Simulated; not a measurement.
Cu vacancy in YbCuAs2

All numbers are calculated (PBE, no spin polarisation, no spin-orbit coupling; PAW set soft_2, 420 eV, k-mesh 3×3×2 shifted by half a step), not measured.

The relaxed host crystal (no gap at this level of theory):

```xyz
8
Lattice="3.9435 0.0000 0.0000 0.0000 3.9435 0.0000 0.0000 0.0000 9.6776" Properties=species:S:1:pos:R:3 pbc="T T T"
Yb    1.9717    0.0000    2.3081
Yb    0.0000    1.9717    7.3695
Cu    0.0000    0.0000    4.8388
Cu    1.9717    1.9717    4.8388
As    0.0000    0.0000    0.0000
As    1.9717    1.9717    0.0000
As    1.9717    0.0000    6.3570
As    0.0000    1.9717    3.3206
```

Supercell of 32 atoms, rows of the matrix [[2,0,0],[0,-2,0],[0,0,-1]] times the cell vectors; Cu vacancy at (0.000, 0.000, 0.500) in fractions of the cell above. Atoms are relaxed at the host's cell, from a start shaken by 0.05 Å near the defect. The cell loses 1 of its 8 Cu, so this is a heavily defective crystal.

Distances from the empty Cu site (Å), by shell of the perfect crystal:

| shell | perfect crystal | relaxed, charge 0 |
| --- | --- | --- |
| 4 As | 2.49 | 2.40 (2.39 to 2.41) |
| 4 Cu | 2.79 | 2.81 |
| 4 Yb | 3.21 | 3.14 (3.12 to 3.16) |

| charge | gap of the cell on the mesh (eV) |
| --- | --- |
| 0 | 0.00 |

Formation energy of the neutral defect: 0.70 eV, taking atoms from and to the elements' standard states (no corrections for gases), so it belongs to those chemical potentials alone.

Relaxed cell at charge 0:

```
YbCuAs2 V_Cu charge 0
1.0
     7.8870    0.0000    0.0000
     0.0000   -7.8870    0.0000
     0.0000    0.0000   -9.6776
Yb Cu As
8 7 16
Direct
  0.2483 0.5009 0.7594
  0.2493 0.0009 0.7546
  0.7585 0.5009 0.7591
  0.7565 0.0009 0.7542
  0.4957 0.2458 0.2400
  0.4957 0.7561 0.2400
  0.9960 0.2474 0.2453
  0.9960 0.7545 0.2453
  0.9995 0.5009 0.4991
  0.4987 0.0009 0.5009
  0.4992 0.5009 0.5000
  0.2516 0.2524 0.4994
  0.2516 0.7494 0.4994
  0.7482 0.2526 0.4997
  0.7482 0.7493 0.4997
  0.5165 0.5009 0.9979
  0.5155 0.0009 0.9954
  0.0150 0.5009 0.0007
  0.0148 0.0009 0.9983
  0.2320 0.2500 0.0020
  0.2320 0.7519 0.0020
  0.7339 0.2501 0.0008
  0.7339 0.7518 0.0008
  0.2501 0.5009 0.3412
  0.2428 0.0009 0.3533
  0.7460 0.5009 0.3413
  0.7522 0.0009 0.3533
  0.0011 0.2460 0.6459
  0.0011 0.7559 0.6459
  0.5010 0.2529 0.6583
  0.5010 0.7490 0.6583
```

Caveats: 4f shell without a U, which puts 4f levels too near the Fermi level; small supercell, so energies and levels can be off by tenths of an eV; one random start near the defect, so other minima are possible.

Wall-clock times, where recorded: PBE single point (32 atoms), 7.8 s; PBE cell relaxation (2 runs, 8 atoms), 13 to 20 s each; PBE relaxation (31 atoms), 7.4 min. They ran on 8 threads of AMD EPYC 7R43 (Zen 3). Launch command: `dft run input.yaml --threads 8 --pin off --max-ram 14336MiB --backend cpu --events-out ev --progress --plain --runs-dir out`. Each time covers all that its run computed. The machines were shared with other jobs. The program was a development build.
